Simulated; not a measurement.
AlGaO3 on the sites of the corundum structure (relaxed group R32) at its r2SCAN geometry, run at 4 levels of theory. Values at 0 K without nuclear motion; no magnetic order is allowed, and the phase may be a hypothetical one.

The PBE+SOC input:
```yaml
crystal:
  lattice:
    - [2.437911079, 1.4075286177, 4.4036063169]
    - [-2.437911079, 1.4075286177, 4.4036063169]
    - [0.0, -2.8150572354, 4.4036063169]
  atoms:
    - { symbol: Al, position: [0.3970650282, 0.3970650282, 0.3970650282] }
    - { symbol: Al, position: [0.6029349718, 0.6029349718, 0.6029349718] }
    - { symbol: Ga, position: [0.895630883, 0.895630883, 0.895630883] }
    - { symbol: Ga, position: [0.104369117, 0.104369117, 0.104369117] }
    - { symbol: O, position: [0.2054818088, 0.7945181912, 0.5] }
    - { symbol: O, position: [0.683496706, 0.0, 0.316503294] }
    - { symbol: O, position: [0.7945181912, 0.5, 0.2054818088] }
    - { symbol: O, position: [0.5, 0.2054818088, 0.7945181912] }
    - { symbol: O, position: [0.0, 0.316503294, 0.683496706] }
    - { symbol: O, position: [0.316503294, 0.683496706, 0.0] }
kpoints:
  mp_grid: { grid: [6, 6, 6] }
  band_path:
    path:
      - [0.0, 0.0, 0.0]
      - [0.5, 0.5, 0.5]
      - [0.7652240617, 0.2347759383, 0.5]
      - [0.5, -0.2347759383, 0.2347759383]
      - [0.5, 0.0, 0.0]
      - [0.3673879692, -0.3673879692, 0.0]
      - [0.6326120308, 0.0, 0.3673879692]
      - [0.5, 0.0, 0.5]
      - [0.0, 0.145833, -0.145833]
    npoints: 1
hamiltonian:
  xc: pbe
scf:
  occupations: { method: fixed }
  n_extra_bands: 12
magnetization:
  noncollinear: true
  spin_orbit: true
output:
  forces: true
  stress: true
  eigenvalues: true
  write_density: true
  write_potential: true
  elf: true
  volumetric_format: npy
```

Main results, then, where recorded, the levels near the gap in eV from the Fermi energy (columns number the bands from 0), one row a point of the path (Γ, T, H₂, H₀, L, S₀, S₂, F, Γ–S₀ (0.40)):
```
Crystal: 10 atoms, lattice volume = 90.664 Å³
Symmetry: 6 space group operations + 6 with time reversal
Magnetic group: BNS 155.46 (UNI 1276)
```
```
Basis set: ecut = 420 eV, 1779 PW (Γ)
Bands: 80, of which v1, the nominal top of the filled ones, is band 68 counted from 1 (67 counted from 0)
k-points: 32 of 216 (time reversal used)
Free energy (F): -12054.670745 eV
Fermi energy:    8.600543 eV
--- Forces (eV/Å), atoms counted from 1 ---
  atom   1  Al      0.00000      0.00000    -0.04135
  atom   2  Al      0.00000      0.00000      0.04135
  atom   3  Ga      0.00000      0.00000    -0.02997
  atom   4  Ga      0.00000      0.00000      0.02997
  atom   5  O       0.12958      0.00000      0.00000
  atom   6  O     -0.06309    -0.10928      0.00000
  atom   7  O     -0.06479    -0.11222      0.00000
  atom   8  O     -0.06479      0.11222      0.00000
  atom   9  O     -0.06309      0.10928      0.00000
  atom  10  O       0.12619      0.00000      0.00000
--- Stress (GPa, compression-positive) ---
        8.826292       0.000000       0.000000
        0.000000       8.826292       0.000000
        0.000000       0.000000       7.950609
  P = ⅓ Tr σ = 8.5344 GPa (85.344 kbar)
```
```tsv
band_58	band_59	band_60	band_61	band_62	band_63	band_64	band_65	band_66	band_67	band_68	band_69	band_70	band_71	band_72	band_73
-0.457	-0.457	-0.435	-0.435	-0.223	-0.223	-0.147	-0.147	-0.136	-0.136	4.201	4.201	7.737	7.737	8.039	8.039
-1.543	-1.543	-0.570	-0.570	-0.543	-0.543	-0.172	-0.172	-0.157	-0.157	6.182	6.182	7.208	7.208	9.326	9.326
-1.155	-1.155	-0.735	-0.734	-0.650	-0.650	-0.597	-0.589	-0.257	-0.256	7.054	7.054	7.137	7.138	9.087	9.107
-1.155	-1.155	-0.735	-0.734	-0.650	-0.650	-0.597	-0.589	-0.257	-0.256	7.054	7.054	7.137	7.138	9.087	9.107
-1.051	-1.051	-0.984	-0.984	-0.854	-0.854	-0.263	-0.263	-0.192	-0.192	6.862	6.862	6.864	6.864	8.669	8.669
-0.862	-0.855	-0.786	-0.783	-0.619	-0.614	-0.606	-0.604	-0.191	-0.190	6.919	6.920	7.074	7.076	8.930	8.938
-0.862	-0.855	-0.786	-0.783	-0.619	-0.614	-0.606	-0.604	-0.191	-0.190	6.919	6.920	7.074	7.076	8.930	8.938
-1.045	-1.045	-1.032	-1.032	-0.849	-0.849	-0.500	-0.500	-0.149	-0.149	6.944	6.944	7.342	7.342	9.298	9.298
-1.072	-1.067	-0.776	-0.773	-0.378	-0.378	-0.283	-0.271	-0.004	0.006	5.434	5.434	7.348	7.351	9.003	9.022
```

The PBE+SOC gap is indirect, 4.20 eV (Γ–S₀ (0.40 of the way from Γ) to Γ), below the direct gap of 4.34 eV at Γ.

r2SCAN. Against the first input these blocks differ (the band path and keys that only write files left aside):
```yaml
hamiltonian:
  xc: r2scan
scf:
  occupations: { method: fixed }
  n_extra_bands: 6
```
(magnetization left out)

```
Basis set: ecut = 500 eV, 2303 PW (Γ)
Bands: 40, of which v1, the nominal top of the filled ones, is band 34 counted from 1 (33 counted from 0)
k-points: 32 of 216 (time reversal used)
Free energy (F): -12084.033405 eV
Fermi energy:    8.172490 eV
--- Forces (eV/Å), atoms counted from 1 ---
  atom   1  Al      0.00000      0.00000      0.00265
  atom   2  Al      0.00000      0.00000    -0.00265
  atom   3  Ga      0.00000      0.00000      0.00275
  atom   4  Ga      0.00000      0.00000    -0.00275
  atom   5  O       0.00080      0.00000      0.00000
  atom   6  O     -0.00004    -0.00007      0.00000
  atom   7  O     -0.00040    -0.00069      0.00000
  atom   8  O     -0.00040      0.00069      0.00000
  atom   9  O     -0.00004      0.00007      0.00000
  atom  10  O       0.00008      0.00000      0.00000
--- Stress (GPa, compression-positive) ---
        0.013876       0.000000       0.000000
        0.000000       0.013876       0.000000
        0.000000       0.000000       0.009179
  P = ⅓ Tr σ = 0.0123 GPa (0.123 kbar)
```
```tsv
band_29	band_30	band_31	band_32	band_33	band_34	band_35	band_36
-0.444	-0.444	-0.203	-0.140	-0.140	4.965	8.612	8.940
-1.552	-0.561	-0.561	-0.164	-0.164	6.963	8.046	10.176
-1.161	-0.742	-0.655	-0.597	-0.257	7.880	7.968	9.992
-1.161	-0.742	-0.655	-0.597	-0.257	7.880	7.968	9.992
-1.059	-0.987	-0.859	-0.263	-0.190	7.673	7.680	9.625
-0.872	-0.788	-0.620	-0.609	-0.189	7.744	7.901	9.837
-0.872	-0.788	-0.620	-0.609	-0.189	7.744	7.901	9.837
-1.051	-1.033	-0.852	-0.507	-0.147	7.770	8.169	10.237
-1.085	-0.773	-0.380	-0.269	0.006	6.191	8.206	9.947
```

With r2SCAN the valence top lies at Γ–S₀ (0.40 of the way from Γ) and the conduction bottom at Γ, 4.96 eV higher; the smallest vertical gap, at Γ, is 5.11 eV. The mean stress is close to zero (0.01 GPa).

**Question.** Another run on the same cell gave
```
Basis set: ecut = 420 eV, 1779 PW (Γ)
Bands: 40, of which v1, the nominal top of the filled ones, is band 34 counted from 1 (33 counted from 0)
k-points: 13 of 64 (time reversal used)
hybrid outer 1: dexx = +3.350e-2 eV, tail = 1.04e-4 eV
hybrid outer 2: dexx = +1.556e-6 eV, tail = 3.67e-8 eV, Δε = 2.27e-3 eV, ΔF = 1.22e-2 eV/Å
hybrid outer 3: dexx = +9.728e-10 eV, tail = 5.97e-10 eV, Δε = 5.42e-5 eV, ΔF = 8.76e-5 eV/Å
Free energy (F): -12055.961426 eV
Fermi energy:    7.257659 eV
--- Forces (eV/Å), atoms counted from 1 ---
  atom   1  Al      0.00000      0.00000      0.03556
  atom   2  Al      0.00000      0.00000    -0.03556
  atom   3  Ga      0.00000      0.00000    -0.00585
  atom   4  Ga      0.00000      0.00000      0.00585
  atom   5  O       0.00751      0.00000      0.00000
  atom   6  O       0.01204      0.02086      0.00000
  atom   7  O     -0.00375    -0.00650      0.00000
  atom   8  O     -0.00375      0.00650      0.00000
  atom   9  O       0.01204    -0.02086      0.00000
  atom  10  O     -0.02409      0.00000      0.00000
--- Stress (GPa, compression-positive) ---
       -0.685212       0.000000       0.000000
        0.000000      -0.685212       0.000000
        0.000000       0.000000      -0.578789
  P = ⅓ Tr σ = -0.6497 GPa (-6.497 kbar)
```
```tsv
band_29	band_30	band_31	band_32	band_33	band_34	band_35	band_36
-0.390	-0.390	-0.116	-0.067	-0.067	6.107	9.937	9.997
-1.561	-0.493	-0.493	-0.102	-0.102	8.238	9.235	11.330
-1.142	-0.719	-0.619	-0.553	-0.204	9.196	9.274	11.111
-1.142	-0.719	-0.619	-0.553	-0.204	9.196	9.274	11.111
-1.022	-0.977	-0.838	-0.222	-0.124	8.964	8.966	10.733
-0.849	-0.740	-0.585	-0.573	-0.132	9.032	9.211	10.949
-0.849	-0.740	-0.585	-0.573	-0.132	9.032	9.211	10.949
-1.012	-0.996	-0.822	-0.447	-0.090	9.064	9.517	11.314
-1.057	-0.722	-0.339	-0.190	0.080	7.376	9.498	11.048
```
Which level of theory and mesh gave it?

**Answer.** It is HSE06, judged by the exchange loop and the size of the gap (a near hybrid could fit too), on 4×4×4; the blocks that differ from the first input, but for the band path:
```yaml
kpoints:
  mp_grid: { grid: [4, 4, 4] }
hamiltonian:
  xc: hse06
scf:
  occupations: { method: fixed }
  n_extra_bands: 6
```
(magnetization left out)
With HSE06 the valence top lies at Γ–S₀ (0.40 of the way from Γ) and the conduction bottom at Γ, 6.03 eV higher; the smallest vertical gap, at Γ, is 6.17 eV. The mean pressure at these positions is -0.6 GPa, compression counted positive. The stress of a hybrid is loosely converged here.

PBE0. Against the first input these blocks differ (the band path and keys that only write files left aside):
```yaml
kpoints:
  mp_grid: { grid: [4, 4, 4] }
hamiltonian:
  xc: pbe0
scf:
  occupations: { method: fixed }
  n_extra_bands: 6
```
(magnetization left out)

```
Basis set: ecut = 420 eV, 1779 PW (Γ)
Bands: 40, of which v1, the nominal top of the filled ones, is band 34 counted from 1 (33 counted from 0)
k-points: 13 of 64 (time reversal used)
Exchange kernel: α = 0.2500, full range, Wigner–Seitz truncation, v(0) = 11186.2828 eV·Å³, q-mesh 4×4×4
hybrid outer 1: dexx = +4.175e-2 eV, tail = 1.33e-4 eV
hybrid outer 2: dexx = +2.227e-6 eV, tail = 4.51e-8 eV, Δε = 1.96e-3 eV, ΔF = 1.19e-2 eV/Å
hybrid outer 3: dexx = +1.073e-9 eV, tail = 6.52e-10 eV, Δε = 4.84e-5 eV, ΔF = 7.76e-5 eV/Å
Free energy (F): -12056.920298 eV
Fermi energy:    6.860523 eV
--- Forces (eV/Å), atoms counted from 1 ---
  atom   1  Al      0.00000      0.00000      0.02202
  atom   2  Al      0.00000      0.00000    -0.02202
  atom   3  Ga      0.00000      0.00000    -0.01717
  atom   4  Ga      0.00000      0.00000      0.01717
  atom   5  O       0.00076      0.00000      0.00000
  atom   6  O       0.01180      0.02044      0.00000
  atom   7  O     -0.00038    -0.00065      0.00000
  atom   8  O     -0.00038      0.00065      0.00000
  atom   9  O       0.01180    -0.02044      0.00000
  atom  10  O     -0.02360      0.00000      0.00000
--- Stress (GPa, compression-positive) ---
       -0.731933       0.000000       0.000000
        0.000000      -0.731933       0.000000
        0.000000       0.000000      -0.619572
  P = ⅓ Tr σ = -0.6945 GPa (-6.945 kbar)
```
```tsv
band_29	band_30	band_31	band_32	band_33	band_34	band_35	band_36
-0.390	-0.390	-0.113	-0.066	-0.066	6.844	10.712	10.760
-1.571	-0.495	-0.495	-0.102	-0.102	9.002	9.999	12.084
-1.148	-0.725	-0.623	-0.557	-0.206	9.967	10.043	11.878
-1.148	-0.725	-0.623	-0.557	-0.206	9.967	10.043	11.878
-1.026	-0.983	-0.844	-0.226	-0.125	9.728	9.738	11.507
-0.854	-0.744	-0.590	-0.576	-0.133	9.799	9.980	11.718
-0.854	-0.744	-0.590	-0.576	-0.133	9.799	9.980	11.718
-1.019	-1.004	-0.827	-0.449	-0.091	9.831	10.292	12.086
-1.062	-0.724	-0.343	-0.189	0.081	8.130	10.269	11.819
```

With PBE0 the valence top lies at Γ–S₀ (0.40 of the way from Γ) and the conduction bottom at Γ, 6.76 eV higher; the smallest vertical gap, at Γ, is 6.91 eV. The mean pressure at these positions is -0.7 GPa, compression counted positive. The stress of a hybrid is loosely converged here.

Small level splittings and stresses of the hybrids carry the error of their coarser meshes.

Totals of different functionals, or with and without spin-orbit coupling, can't be compared.

Only the levels marked +SOC include spin-orbit coupling.

The meshes of the hybrids are coarse, so their gaps aren't converged to the digits shown.

Timing: 7 timed runs behind this (inputs of 10 atoms) needed 11 to 65 s of wall time each (median 49 s), on 2 threads of AMD EPYC 7R13 (Zen 3), plus one NVIDIA H100 GPU for 3 of the runs. Among them: PBE band structure, 11 s on 2 threads; r2SCAN single point, 15 s on 2 threads; PBE relaxation, 49 s on 2 threads; PBE0 single point, 52 s on one NVIDIA H100 GPU, with 2 threads; HSE06 single point, 56 s on one NVIDIA H100 GPU, with 2 threads; r2SCAN relaxation, 65 s on 2 threads. Launch command of the longest: `dft run input.yaml --threads 2 --pin off --max-ram 29491MiB --backend cpu --events-out ev --progress --plain --runs-dir out`. This isn't a like-for-like benchmark. The hosts were shared with other jobs. The program was a development build.
